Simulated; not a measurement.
# ZrSe2 (P-3m1): how far a G0W0 gap depends on its settings

Aim: test how the G0W0 gap of ZrSe2 (CdI2 type) moves with the number of bands, the screening cutoff and the other choices.

The runs shown are made with an electronic-structure code. G0W0, plane waves. No spin polarisation and no zero-point or thermal motion.

6 further runs of the same task are left out: 1 for a known fault of the program, 5 that didn't finish.

### 1 The system as given

The cell was relaxed beforehand with r2SCAN+rVV10.

It is trigonal, P-3m1 (No. 164); conventional cell a = 3.788 Å, c = 6.180 Å, 25.60 Å³ an atom. Around Zr lie 6 Se at 2.69 Å; around Se lie 3 Zr at 2.69 Å.

Structure file:

```
Zr Se
1.0
     3.78811    0.00000    0.00000
    -1.89406    3.28060    0.00000
     0.00000    0.00000    6.18006
Zr Se
1 2
Direct
  0.00000 0.00000 0.00000
  0.33333 0.66667 0.25381
  0.66667 0.33333 0.74619
```

### 2 From LDA, 30 empty bands, 40 eV

input.yaml reads:

```yaml
crystal:
  lattice:
    - [3.7881123196, 0.0, 0.0]
    - [-1.8940561598, 3.2806015011, 0.0]
    - [0.0, 0.0, 6.1800627021]
  atoms:
    - { symbol: Zr, position: [0.0, 0.0, 0.0] }
    - { symbol: Se, position: [0.3333333333, 0.6666666667, 0.2538098226] }
    - { symbol: Se, position: [0.6666666667, 0.3333333333, 0.7461901774] }
kpoints:
  mp_grid: { grid: [6, 6, 2] }
hamiltonian:
  xc: lda
scf:
  occupations: { method: fixed }
gw:
  n_empty_bands: 30
  ecut_chi: 40
  qp_bands: [v1, c1]
  qp_kpoints: band_edges
  screening: { model: contour_deformation }
```

The run is started by

```
dft run input.yaml --threads 4 --pin off --max-ram 3686MiB --backend cpu --events-out ev --progress --plain --runs-dir out
```

Output, shortened:

```text
Warning: RAYON_NUM_THREADS=4 ignored (pool sized by the plan → 4); use --threads N
[...]
Pseudopotentials: kind: paw
Pseudopotential: Zr, paw, valence charge 12, recommended cutoff 420 eV (normal), Zr.paw
Pseudopotential: Se, paw, valence charge 16, recommended cutoff 420 eV (normal), Se.paw
Functional definition: SPW92
[...]
Crystal: 3 atoms, lattice volume = 76.801 Å³
Basis set: ecut = 420 eV, 1521 PW (Γ)
Bands: 27, of which v1, the nominal top of the filled ones, is band 22 counted from 1 (21 counted from 0)
Symmetry: 12 space group operations
Space group: P-3m1 (ITA 164), of the structure as read, at distance tolerance 4.3e-5 Å
k-points: 14 of 72
[...]
SCF iter   1: F=—  HF=-14847.947013 eV  |F-HF|=—  |Δ(HF+E_count)|=         —  Δρ=4.63e-3  dr2=6.29e-3  ethr=1.77e-3  ⟨swp⟩=4.0  Hψ=1353  notcnv=0  defer=21
[...]
SCF iter   7: F=-14847.945216 eV  HF=-14847.945216 eV  |F-HF|=1.45e-8  |Δ(HF+E_count)|=   9.06e-8  Δρ=3.23e-6  dr2=2.02e-8  ethr=2.27e-10  ⟨swp⟩=7.1  Hψ=1144  notcnv=0
[...]
NSCF: frozen V_eff on 14 k-points
G₀W₀ screening: q 1/14
G₀W₀ screening: q 2/14 (q-point 11)
G₀W₀ screening: q 3/14 (q-point 12)
G₀W₀ screening: q 4/14 (q-point 3)
G₀W₀ screening: q 5/14 (q-point 4)
G₀W₀ screening: q 6/14 (q-point 5)
G₀W₀ screening: q 7/14 (q-point 6)
G₀W₀ screening: q 8/14 (q-point 9)
G₀W₀ screening: q 9/14 (q-point 10)
G₀W₀ screening: q 10/14 (q-point 7)
G₀W₀ screening: q 11/14 (q-point 8)
G₀W₀ screening: q 12/14 (q-point 13)
[...]
    ik  band        ε_KS         Σx   Σc(E_QP)       V_xc       Z   E_QP_lin       E_QP  E_QP is
     0    22      8.5698   -17.5007     2.1834   -15.8495  0.7425     9.0953     9.1019  root
     0    23      9.5252   -10.6031    -4.3594   -16.2386  0.7255    10.8827    10.8013  root
     1    22      8.3403   -17.3802     2.0618   -15.8467  0.7466     8.8623     8.8686  root
     1    23      9.4954   -10.5257    -4.3545   -16.1484  0.7265    10.8433    10.7636  root
     2    22      8.3654   -17.4906     2.2301   -15.7821  0.7387     8.8803     8.8870  root
     2    23      9.4878   -10.3455    -4.1847   -15.7286  0.7268    10.7550    10.6862  root
     3    22      7.7144   -16.7172     1.8259   -15.4356  0.7359     8.2515     8.2588  root
     3    23      9.4809   -10.4158    -4.1232   -15.7367  0.7285    10.7460    10.6787  root
     4    22      7.2575   -17.0691     2.3273   -15.1663  0.7271     7.6763     7.6820  root
     4    23      9.1340   -10.3427    -3.8025   -15.2800  0.7337    10.3236    10.2687  root
     5    22      7.4492   -17.1825     2.2429   -15.3967  0.7326     7.9001     7.9062  root
     5    23      9.0289   -10.0182    -3.8422   -14.9841  0.7363    10.2045    10.1526  root
     6    22      7.1972   -17.2665     2.5603   -15.0637  0.7259     7.5501     7.5548  root
     6    23      8.9859   -10.4466    -3.6416   -15.2042  0.7357    10.1526    10.1018  root
     7    22      7.5804   -17.4695     2.5045   -15.3695  0.7292     7.9798     7.9848  root
     7    23      8.7756    -9.9075    -3.7514   -14.7705  0.7383     9.9348     9.8871  root
```

Run time: 8.9 s. Hardware: 4 threads of an Arm CPU, shared host; peak memory 0.34 GiB.

On its 6×6×2 mesh the gap goes from 0.21 eV (LDA) to 0.79 eV, a shift of +0.58 eV, with 30 empty bands and a screening cutoff of 40 eV. The renormalisation factors Z of the two edge bands lie between 0.73 and 0.75.

### 3 From LDA, 60 empty bands, 80 eV

Changes to input.yaml since step 2:

```diff
@@ -16,6 +16,6 @@
 gw:
-  n_empty_bands: 30
-  ecut_chi: 40
+  n_empty_bands: 60
+  ecut_chi: 80
   qp_bands: [v1, c1]
   qp_kpoints: band_edges
-  screening: { model: contour_deformation }
+  screening: { model: godby_needs }
```

The run is started by

```
dft run input.yaml --threads 4 --pin off --max-ram 3686MiB --backend cpu --events-out ev --progress --plain --runs-dir out
```

Output, shortened:

```text
Warning: RAYON_NUM_THREADS=4 ignored (pool sized by the plan → 4); use --threads N
[...]
Pseudopotentials: kind: paw
Pseudopotential: Zr, paw, valence charge 12, recommended cutoff 420 eV (normal), Zr.paw
Pseudopotential: Se, paw, valence charge 16, recommended cutoff 420 eV (normal), Se.paw
Functional definition: SPW92
[...]
Crystal: 3 atoms, lattice volume = 76.801 Å³
Basis set: ecut = 420 eV, 1521 PW (Γ)
Bands: 27, of which v1, the nominal top of the filled ones, is band 22 counted from 1 (21 counted from 0)
Symmetry: 12 space group operations
Space group: P-3m1 (ITA 164), of the structure as read, at distance tolerance 4.3e-5 Å
k-points: 14 of 72
[...]
SCF iter   1: F=—  HF=-14847.947013 eV  |F-HF|=—  |Δ(HF+E_count)|=         —  Δρ=4.63e-3  dr2=6.29e-3  ethr=1.77e-3  ⟨swp⟩=4.0  Hψ=1353  notcnv=0  defer=21
[...]
     2    22      8.3654   -17.4906     1.9535   -15.7821  0.7842     8.6101     8.6105  root
     2    23      9.4878   -10.3455    -4.4108   -15.7286  0.7814    10.4665    10.4601  root
     3    22      7.7144   -16.7172     1.5278   -15.4356  0.7838     7.9604     7.9607  root
     3    23      9.4809   -10.4158    -4.3543   -15.7367  0.7824    10.4540    10.4476  root
     4    22      7.2575   -17.0691     2.0379   -15.1663  0.7821     7.3926     7.3927  root
     4    23      9.1340   -10.3427    -4.0418   -15.2800  0.7837    10.0346    10.0295  root
     5    22      7.4492   -17.1825     1.9502   -15.3967  0.7831     7.6134     7.6136  root
     5    23      9.0289   -10.0182    -4.0908   -14.9841  0.7849     9.9089     9.9040  root
     6    22      7.1972   -17.2665     2.2804   -15.0637  0.7824     7.2748     7.2748  root
     6    23      8.9859   -10.4466    -3.8844   -15.2042  0.7843     9.8636     9.8590  root
     7    22      7.5804   -17.4695     2.2311   -15.3695  0.7825     7.7113     7.7115  root
     7    23      8.7756    -9.9075    -4.0064   -14.7705  0.7852     9.6370     9.6322  root
```

It took 15 s on 4 threads of an Arm CPU, shared host; peak memory 0.38 GiB.

On its 6×6×2 mesh the gap goes from 0.21 eV (LDA) to 0.81 eV, a shift of +0.60 eV, with 60 empty bands and a screening cutoff of 80 eV. The renormalisation factors Z of the two edge bands lie between 0.78 and 0.79.

### 4 From PBE, 2 empty bands, 80 eV

Changes to input.yaml since step 3:

```diff
@@ -12,3 +12,3 @@
 hamiltonian:
-  xc: lda
+  xc: pbe
 scf:
@@ -16,3 +16,3 @@
 gw:
-  n_empty_bands: 60
+  n_empty_bands: 2
   ecut_chi: 80
@@ -20,2 +20,2 @@
   qp_kpoints: band_edges
-  screening: { model: godby_needs }
+  screening: { model: contour_deformation }
```

The run is started by

```
dft run input.yaml --threads 4 --pin off --max-ram 3686MiB --backend cpu --events-out ev --progress --plain --runs-dir out
```

Output, shortened:

```text
Warning: RAYON_NUM_THREADS=4 ignored (pool sized by the plan → 4); use --threads N
[...]
Pseudopotentials: kind: paw
Pseudopotential: Zr, paw, valence charge 12, recommended cutoff 420 eV (normal), Zr.paw
Pseudopotential: Se, paw, valence charge 16, recommended cutoff 420 eV (normal), Se.paw
Functional definition: PBE
[...]
Crystal: 3 atoms, lattice volume = 76.801 Å³
Basis set: ecut = 420 eV, 1521 PW (Γ)
Bands: 27, of which v1, the nominal top of the filled ones, is band 22 counted from 1 (21 counted from 0)
Symmetry: 12 space group operations
Space group: P-3m1 (ITA 164), of the structure as read, at distance tolerance 4.3e-5 Å
k-points: 14 of 72
[...]
SCF iter   1: F=—  HF=-15126.017414 eV  |F-HF|=—  |Δ(HF+E_count)|=         —  Δρ=1.45e-3  dr2=2.14e-3  ethr=1.77e-3  ⟨swp⟩=4.0  Hψ=1356  notcnv=0  defer=23
[...]
     2    22      8.6413   -17.4854     2.4731   -15.4747  0.6969     9.0935     9.1037  root
     2    23      9.8416   -10.3402    -3.0967   -15.4320  0.6887    12.0777    11.8368  root ?
     3    22      8.0042   -16.7504     2.1689   -15.1316  0.6861     8.5394     8.5543  root
     3    23      9.8345   -10.4026    -3.1155   -15.4368  0.6854    11.9836    11.7532  root ?
     4    22      7.5415   -17.0749     2.5607   -14.8611  0.6680     7.8805     7.8884  root
     4    23      9.4873   -10.3104    -2.8360   -14.9667  0.6923    11.4993    11.3075  root ?
     5    22      7.7287   -17.1840     2.4807   -15.0852  0.6794     8.1023     8.1105  root
     5    23      9.3863   -10.0006    -2.8918   -14.6803  0.6927    11.3648    11.1741  root ?
     6    22      7.4744   -17.2603     2.7153   -14.7593  0.6676     7.6854     7.6887  root
     6    23      9.3377   -10.4120    -2.7100   -14.8898  0.6937    11.2779    11.1054  root ?
     7    22      7.8493   -17.4545     2.6947   -15.0604  0.6740     8.1445     8.1498  root
     7    23      9.1330    -9.8913    -2.8010   -14.4660  0.6959    11.0950    10.9067  root ?
```

Wall time 6.8 s (4 threads of an Arm CPU, shared host); peak memory 0.35 GiB.

The run ends with 1.58 eV on its mesh, which is not to be quoted. So few empty bands can't build the screening or the self-energy.

### 5 All runs side by side

```
start  potentials  frequencies  empty bands  cutoff (eV)   mesh  Kohn-Sham gap (eV)  G0W0 gap (eV)
  LDA         PAW         full           30           40  6×6×2                0.21           0.79
  LDA         PAW         pole           60           80  6×6×2                0.21           0.81
```

Gaps are those on each run's own mesh. Runs that failed or were set aside have no row.

Over the runs in the table the G0W0 gap on the mesh spans 0.79 to 0.81 eV, and the shift from the starting levels +0.58 to +0.60 eV; where more than one setting differs between two runs, no single one explains their difference. G0W0 here is at a finite number of bands, screening cutoff and k mesh, not at the basis limit.
